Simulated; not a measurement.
# AlH3 with oxygen replacing H: Gradients around a point defect

Defect: oxygen replacing H, cell charge -1, 48 atoms; a supercell of AlH3 (space group Pnnm) built from a computed structure from the Materials Project (it need not be an observed phase), with the ions relaxed around the defect (PBE).

```xyz
48
Lattice="0.0000 7.3404 5.7477 5.3791 0.0000 5.7477 5.3791 7.3404 0.0000" Properties=species:S:1:pos:R:3 pbc="T T T"
Al    9.2327    6.7290    5.6957
Al    3.8112    6.7216    5.7911
Al    1.5116    7.9908    5.7591
Al    6.9369    7.9593    5.8026
Al    1.1420    4.3063    2.8783
Al    6.4948   11.6498    8.6322
Al    2.5366    0.0588    2.8359
Al    2.7951    7.3349    2.8983
Al    4.2286    2.9984    2.8942
Al    9.6378   10.3862    8.6298
Al    5.3890    3.6543    5.7307
Al    5.3699   11.0141    5.7625
O     1.4076    0.7420    1.7266
H     7.0729    8.0212    7.5054
H     3.2463    8.3519    5.6527
H     8.6200    8.3746    5.7290
H     1.8180    5.8672    2.8168
H     7.1076   13.1801    8.6571
H     3.8800    6.7794    1.6860
H     3.7390    6.7052    7.5014
H     6.2769    2.2293    5.4381
H     6.3262    9.5669    5.7668
H     5.9202   10.0270    2.9535
H     5.9179    9.9872    8.6595
H     6.5063    4.2263    6.9012
H     6.4735   11.6247    6.9108
H     4.8080    4.6709    2.8366
H     4.8415    4.7262    8.5994
H     3.7147    1.4032    3.0018
H     9.1036    8.7939    8.6639
H     0.0110   -0.0646   -0.3819
H     5.3824    7.3411    5.9247
H     7.5566    6.3188    5.8518
H     2.1718    6.2922    5.6438
H     4.4064   12.4544    5.8033
H     4.4704    5.1332    5.8079
H     4.2842   10.3393    6.9162
H     4.3188    3.0099    6.9107
H     6.4501   11.6907    4.6054
H     6.4542    4.3633    4.5952
H     3.8954    6.6858    4.0379
H     8.9952   13.9980    9.7488
H     4.2166    3.1288    4.6049
H     4.2601   10.4300    4.6059
H     6.9043    7.9138    4.1405
H     7.0637    7.9461    9.7561
H     2.6773    3.6314    2.8892
H     8.0542   10.9646    8.6158
```

Atom numbers follow the list; atoms alike are taken as one site, whose name carries the number of the first.

The defect sits at fractional position (0.0699, 0.2305, 0.0312).

Method: Kohn–Sham DFT, r2SCAN, plane waves and PAW, scalar-relativistic, 500 eV cutoff, Γ-centred 3×3×3 k-points, Fermi–Dirac smearing 0.01 eV, cell charge -1.

Conventions: |V_zz| ≥ |V_yy| ≥ |V_xx|, η = (V_xx − V_yy)/V_zz, C_Q = eQV_zz/h.

Moments used: Q(17O) = -25.58 mb; Q(27Al) = 146.6 mb; Q(2H) = 2.858 mb.

The last gradient column comes from a run on the pure host: its own cell of 24 atoms at the same lattice, r2SCAN, 5×4×5 k-points, ions relaxed with PBE. Small differences can come from the two k-meshes.

(1) List the sites by distance from the defect with their parameters.

## Answers

(1) The run is not spin-polarised.

| site | atoms alike | distance (Å) | to the next image (Å) | V_zz (10²¹ V/m²) | η | C_Q (MHz) | V_zz (η) in the pure host |
| --- | --- | --- | --- | --- | --- | --- | --- |
| O | 1 | 0.00 | 7.87 | 3.38 | 0.59 | -2.09 | H 1.20 (0.23) |
| Al3 | 1 | 1.72 | 6.64 | -3.50 | 0.26 | -12.4 | -0.77 (0.44) |
| Al7 | 1 | 1.72 | 6.33 | -4.15 | 0.35 | -14.7 | 0.95 (0.05) |
| H45 | 1 | 2.42 | 6.23 | 1.36 | 0.15 | 0.094 | 1.20 (0.23) |
| H23 | 1 | 2.46 | 6.68 | 0.68 | 0.91 | 0.047 | -0.60 (0.87) |
| H18 | 1 | 2.56 | 6.85 | 1.61 | 0.02 | 0.111 | 1.51 (0.02) |
| H21 | 1 | 2.57 | 6.30 | 1.45 | 0.04 | 0.100 | 1.51 (0.02) |
| H15 | 1 | 2.60 | 5.29 | -0.59 | 0.85 | -0.041 | -0.60 (0.87) |
| H31 | 1 | 2.65 | 5.45 | 1.58 | 0.04 | 0.109 | 1.74 (0.00) |
| H34 | 1 | 2.67 | 6.31 | -0.58 | 0.96 | -0.040 | -0.60 (0.87) |
| H20 | 1 | 2.71 | 6.63 | 1.06 | 0.28 | 0.073 | 1.20 (0.23) |
| H29 | 1 | 2.72 | 5.47 | 1.35 | 0.05 | 0.093 | 1.51 (0.02) |
| Al12 | 1 | 4.94 | 5.19 | 0.72 | 0.71 | 2.55 | 0.95 (0.05) |
| H17 | 1 | 5.17 | 5.26 | 1.43 | 0.02 | 0.099 | 1.51 (0.02) |

The nearest sites are listed, then the nearest (where missing) and the farthest of each element: 14 of 48 sites, with |V_zz| up to 1.74 on the others.

Against the pure host, among the host's own atoms, the gradient tensor moves most on Al3 at 1.72 Å, by 4.05 along its most changed direction (V_zz from -0.77 to -3.50, now along another axis); on H17, the farthest listed (5.17 Å), it moves by 0.11. On Al3, Al7 and H23 the largest value lies along another axis than in the host, so the two V_zz can't be compared directly.

The impurity has 2 Al at 1.72 Å, angle 126°.

The defect repeats with the cell of 48 atoms, so it feels its images. Al12 and H17 lie about as near to a second image as to the first, so V_zz and η there (zeros too) aren't those beside a lone defect. A uniform background compensates the cell's charge. Where η is near 1 the sign of V_zz means little. At these positions the forces reach 0.3 eV/Å with r2SCAN.

The run took 6.4 min of wall time (6.4 min of CPU time) and 2 GiB at its peak, on 1 thread of Intel Xeon Processor @ 2.50GHz (Skylake/Cascade Lake) (x86_64; 62 cores open to the job, memory cap 3.0 GiB, no GPU), a shared host with a load of 0.9 a core.
